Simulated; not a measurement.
# HgO (zincblende type): a single-point run

Aim: a sound single-point run of HgO (zincblende type). The structure is shown as the input types it.

Computed with an electronic-structure code (Kohn-Sham DFT, with the functional, basis and potentials that each input names (as first typed), unless a step's input says otherwise).

1 further run of the same task is left out (it didn't finish).

## (1) Starting point

The structure is cubic, space group F-43m (No. 216). The conventional cell has a = 4.916 Å, b = 4.916 Å, c = 4.916 Å, α = 90.00°, β = 90.00°, γ = 90.00°. Hg (site symmetry -43m) has 4 O at 2.13 Å as nearest neighbours. Around O (site symmetry -43m) lie 4 Hg at 2.13 Å.

Coordinates:

```
CELL_PARAMETERS angstrom
0.00000 2.45794 2.45794
2.45794 0.00000 2.45794
2.45794 2.45794 0.00000
ATOMIC_POSITIONS crystal
Hg 0.00000 0.00000 0.00000
O 0.25000 0.25000 0.25000
```

## (2) The run

Contents of input.yaml:

```yaml
crystal:
  lattice:
    - [0.0, 2.4579422913, 2.4579422913]
    - [2.4579422913, 0.0, 2.4579422913]
    - [2.4579422913, 2.4579422913, 0.0]
  atoms:
    - { symbol: Hg, position: [0.0, 0.0, 0.0] }
    - { symbol: O, position: [0.25, 0.25, 0.25] }
kpoints:
  mp_grid: { grid: [16, 16, 16] }
scf:
  occupations: { method: fermi_dirac, width: 0.1 }
  max_iter: 50
hamiltonian:
  xc: lda
  pseudopotentials: { kind: all_electron, lapw: { basis_error: 0.001 } }
  hubbard: { sites: [{ species: O, l: p, u_eff: 20.0 }] }
output:
  forces: true
  stress: true
  eigenvalues: true
  populations: true
```

The run is started by

```
$ dft run input.yaml --threads 1 --pin off --max-ram 2048MiB --backend cpu --events-out ev --progress --plain --runs-dir out
```

Q: Will this input give a usable result? If not, why, and what should change?

The program finished normally. Convergence says nothing about whether the input makes sense.

The suspect setting: hamiltonian.hubbard.sites is [{species: O, l: p, u_eff: 20.0}]. The U is far outside the few eV that correlated shells need; it reshapes the shell's occupations.

The test: delete hamiltonian.hubbard.sites.

Time and hardware: of two timed runs behind this (inputs of 2 atoms), the shorter took 85 s of wall time and the longer 1.7 min, on one thread of Arm Neoverse V2. The hosts were shared, and the program was a development build.
